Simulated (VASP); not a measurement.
# PbTe: RPA energy

PbTe, Fm-3m (no. 225), 2 atoms in the cell. PBE, RPA; PAW potentials Pb_d_GW, Te_GW (PBE set).

Procedure: all-in-one.

## Input

INCAR.step1:
```
SYSTEM = TePb
ALGO = Normal
EDIFF = 1E-8
ENCUT = 250
GGA = PE
ISMEAR = 0
LASPH = .True.
LCHARG = .False.
LREAL = .False.
LWAVE = .True.
PREC = Accurate
SIGMA = 0.05
```

INCAR.step2:
```
SYSTEM = TePb
ALGO = G0W0R
EDIFF = 1E-8
ENCUT = 250
GGA = PE
ISMEAR = 0
LASPH = .True.
LCHARG = .False.
LFOCKSTD = .True.
LOPTICS = .True.
LREAL = .False.
LSINGLES = .True.
LWAVE = .False.
MAXMEM = 3000
NATURALO = 2
NOMEGA = 12
PREC = Accurate
SIGMA = 0.05
```

KPOINTS:
```
k-points
0
Gamma
  2 2 2
```

POSCAR:
```
TePb
1.0
    0.0000000000      3.2310000000      3.2310000000
    3.2310000000      0.0000000000      3.2310000000
    3.2310000000      3.2310000000      0.0000000000
Pb Te
1 1
Direct
    0.0000000000      0.0000000000      0.0000000000
    0.5000000000      0.5000000000      0.5000000000
```

Commands (each step's output is kept before the next begins):
```
cat potpaw_PBE.64/Pb_d_GW/POTCAR potpaw_PBE.64/Te_GW/POTCAR > POTCAR
cp INCAR.step1 INCAR
mpirun -np 4 vasp_std > vasp.out
cp INCAR.step2 INCAR
mpirun -np 4 vasp_std > vasp.out
```

## Result

- RPA correlation energy, extrapolated (eV): -38.973
- Correlation energy at the largest cutoff (eV): -37.301
- Total energy with exact exchange and no correlation (eV): -17.373
- Total energy in the RPA (eV): -56.346
- Singles (eV): -3.470
- Renormalised singles (eV): -3.485
- GW singles (eV): -3.006

Correlation energy against the response cutoff (eV per cell); the program extrapolates from these:

| ENCUTGW (eV) | Correlation energy |
|---|---|
| 166.7 | -37.3 |
| 158.7 | -37.18 |
| 151.2 | -37.05 |
| 144 | -36.91 |
| 137.1 | -36.73 |
| 130.6 | -36.55 |
| 124.4 | -36.38 |
| 118.4 | -36.2 |

The starting orbitals have a gap of 0.60 eV on the mesh.

Limits: The cell's absolute correlation energy isn't converged; only differences at like settings carry meaning.

VASP 6.6.1 took 204 s on 4 cores (Intel Xeon Platinum 8375C @ 2.90GHz (Ice Lake)), a shared host.
